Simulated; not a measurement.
# LaZn: the change of energy above relaxed cell and pressure with volume per atom

Plane-wave density functional theory, PAW datasets, Gaussian smearing 0.05 eV: one cell in which all forces lie under 0.002 eV/angstrom; stress (xx yy zz yz xz xy) and pressure positive in compression; site moments are of spin alone; formation energy from the elements run alike, uncorrected. The results are calculated, by an electronic-structure code.

Cell of the first row (space group Pm-3m, No. 221):
```
LaZn
1.0
      3.6922     0.0000     0.0000
      0.0000     3.6922     0.0000
      0.0000     0.0000     3.6922
La Zn
1 1
Direct
  0.00000 0.00000 0.00000
  0.50000 0.50000 0.50000
```

Settings of every row: paw set soft_2; functional PBE; spin treatment none; moment partition spheres; spin axis none; wave cutoff 420 eV; k mesh 10x10x10; SCF start atoms; lower state search light; symmetry use detected.

Atom first moment, atom hubbard u: 0 on all atoms.

| row | volume per atom (Å³) | energy above relaxed cell (meV per atom) | pressure (GPa) | formation energy (eV per atom) |
| --- | --- | --- | --- | --- |
| 1 | 25.166 | 12.91 | 2.976 | -0.3003 |
| 2 | 25.566 | ? | ? | ? |
| 3 | 26.098 | 1.61 | 0.996 | -0.3116 |
| 4 | 26.631 | 0 | 0.012 | -0.3132 |
| 5 | 27.163 | 1.49 | -0.880 | -0.3117 |
| 6 | 27.696 | 5.81 | -1.686 | -0.3074 |
| 7 | 28.495 | 17 | -2.756 | -0.2962 |
| 8 | 29.294 | 33.14 | -3.677 | -0.2801 |

Question: what energy above relaxed cell and pressure should row 2 give?

Worked fit of energy above relaxed cell. Take u = (V_r/V)^(2/3) − 1 with V_r = 27.163 Å³ an atom, which is twice the finite (Eulerian) strain; such expansions in the strain, on which the Birch-Murnaghan equation of state is built, carry the rest volume and the bulk modulus. The shown rows have u = 0.05223, 0.02702, 0.01327, 0, -0.01287, -0.03141, -0.0491. Least squares give energy above relaxed cell = 1.494 − 225.77 × u + 8518.7 × u² − 213 × u³ meV per atom; a parabola predicts inner rows, each left out in turn, worse (root mean square 0.0088 against 0.0045 meV per atom). All shown rows lie on it to the printed digit. Its lowest point lies at u = 0.0133, or V = 26.63 Å³ an atom, and the curvature there gives the bulk modulus at fixed shape and fractions, B = (4/9)(1 + u)² E″(u)/V = 46.7 GPa. The withheld row has u = 0.04122, so the fit gives 1.494 − 225.77 × (0.04122) + 8518.7 × (0.04122)² − 213 × (0.04122)³ = 6.65 meV per atom.

The calculation gave 6.66 meV per atom. The fit lies 0.01 meV per atom (0.03 % of the column's range) below it, one unit of the last digit.

Worked fit of pressure. Take u = (V_r/V)^(2/3) − 1 with V_r = 27.163 Å³ an atom, which is twice the finite (Eulerian) strain; such expansions in the strain, on which the Birch-Murnaghan equation of state is built, carry the rest volume and the bulk modulus. The shown rows have u = 0.05223, 0.02702, 0.01327, 0, -0.01287, -0.03141, -0.0491. Least squares give pressure = −0.879 + 64.85 × u + 165.66 × u² + 111.7 × u³ GPa; a parabola predicts inner rows, each left out in turn, worse (root mean square 0.0041 against 0.0011 GPa). The rows lie off it by 0.000, 0.000, 0.001, -0.001, 0.000, 0.000, 0.000. The pressure vanishes at u = 0.0131, or V = 26.64 Å³ an atom, and there the bulk modulus at fixed shape and fractions is B = −V dP/dV = (2/3)(1 + u) dP/du = 46.8 GPa. The withheld row has u = 0.04122, so the fit gives −0.879 + 64.85 × (0.04122) + 165.66 × (0.04122)² + 111.7 × (0.04122)³ = 2.083 GPa.

The calculation gave 2.085 GPa. The fit lies 0.002 GPa (0.03 % of the column's range) below it; its largest miss of a shown row is 0.001 GPa.

The other values of row 2: formation energy -0.3065 eV per atom.

Timing: 8 timed runs behind this (PBE single point; inputs of 2 atoms) needed 1.9 to 2.7 s of wall time each (median 2 s), on 2 threads of Arm Neoverse V1. Launch command: `dft run input.yaml --threads 2 --pin off --max-ram 2662MiB --backend cpu --events-out ev --progress --plain --runs-dir out`. The hosts were shared, so the times are rough. The program was a development build.
